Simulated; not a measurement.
Ni: changes ranked by their effect on the pressure

```yaml
crystal:
  lattice:
    - [0.00000, 1.75960, 1.75960]
    - [1.75960, 0.00000, 1.75960]
    - [1.75960, 1.75960, 0.00000]
  atoms:
    - { symbol: Ni, position: [0.00000, 0.00000, 0.00000] }
```

The conventional cell has a = 3.519 Å, b = 3.519 Å, c = 3.519 Å, α = 90.00°, β = 90.00°, γ = 90.00°. Ni (atom 1) is surrounded by 12 Ni at 2.49 Å.

The structure comes from a relaxation in the same program, started in the fcc type, and has space group Fm-3m. Whether it is a known phase or the ground state wasn't checked.

Level of theory: DFT, PBE, all-electron LAPW, scalar-relativistic.

The runs use a Γ-centred 18×18×18 k mesh, Fermi–Dirac smearing of 0.08 eV, basis error target 1 meV/atom, spin-polarised from start moments Ni 1.5 μB.

In this reference run the pressure is 0.0 GPa (positive in compression). Each change below is made alone, on the same k mesh, with fractional coordinates held unless an atom is moved; x, y and z are the Cartesian axes.

One change shifts the pressure by -17.1 GPa. Which?
A. functional lda
B. functional r2scan
C. no spin polarisation
D. volume scaled by 1.03
E. volume scaled by 0.97
F. no relativity

A. The others give: no spin polarisation, -0.9 GPa; volume scaled by 0.97, +6.5 GPa; no relativity, +4.3 GPa; functional r2scan, -6.8 GPa; volume scaled by 1.03, -5.4 GPa.

Run times: 7 timed runs behind this took 11 to 37 s of wall time each (median 27 s), on one thread (processor not recorded). The program was a development build.
